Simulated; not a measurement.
Is this KFeO2 structure a true minimum?

The structure comes from a generated guess, relaxed at this level; another structure or a mixture of phases may lie lower.

All numbers below come from DFT PBE, scalar-relativistic, plane waves, PAW. Cutoff 420 eV; k points 12×10×6 on the computed 4-atom cell (Γ-centred); Gaussian smearing, width 0.10 eV; collinear spin from starting moments 0.0 2.6 0.1 0.1 μB.

The cell below (4 atoms, space group Pmmm (No. 47)) is relaxed within its symmetry.

```
CELL_PARAMETERS angstrom
2.78060 0.00000 0.00000
0.00000 3.61656 0.00000
0.00000 0.00000 5.80511
ATOMIC_POSITIONS crystal
K 0.50000 0.50000 0.50000
Fe 0.50000 0.00000 0.00000
O 0.00000 0.00000 0.21246
O 0.00000 0.00000 0.78754
```

For the test a repeat of it with 8 atoms (edges 2.78, 5.81, 7.23 Å) was strained at random (σ = 1.5 % a component), the atoms were moved at random (σ = 0.05 Å), and all was relaxed again on a coarse 8×4×4 mesh (in the run’s order of axes) with 0.20 eV smearing, with no symmetry imposed.

No Hubbard U is applied to the open shell of Fe. Another magnetic order may lie lower.

Problem. Is the structure stable against such a distortion?

Solution. It returns, within 1 meV/atom of the unmoved cell on that mesh and with the same symmetry when read at 0.1 Å (P-1 at 0.01 Å, so small strains and shifts remain). So it is stable against the distortions that fit this cell and that this random move excites. Modes that don't fit the cell aren't tested.

Wall times, where recorded: PBE single point (8 atoms), 1.7 min; PBE cell relaxation (2 runs, 4 to 8 atoms), 6.4 to 16 min each. They ran on one thread of Intel Xeon at 2.5 GHz (Skylake/Cascade Lake). Launch command: `dft run input.yaml --threads 1 --pin off --max-ram 2560MiB --backend cpu --events-out ev --progress --plain --runs-dir out`. This isn't a like-for-like benchmark. The hosts were shared, so the times are rough. The program was a development build.
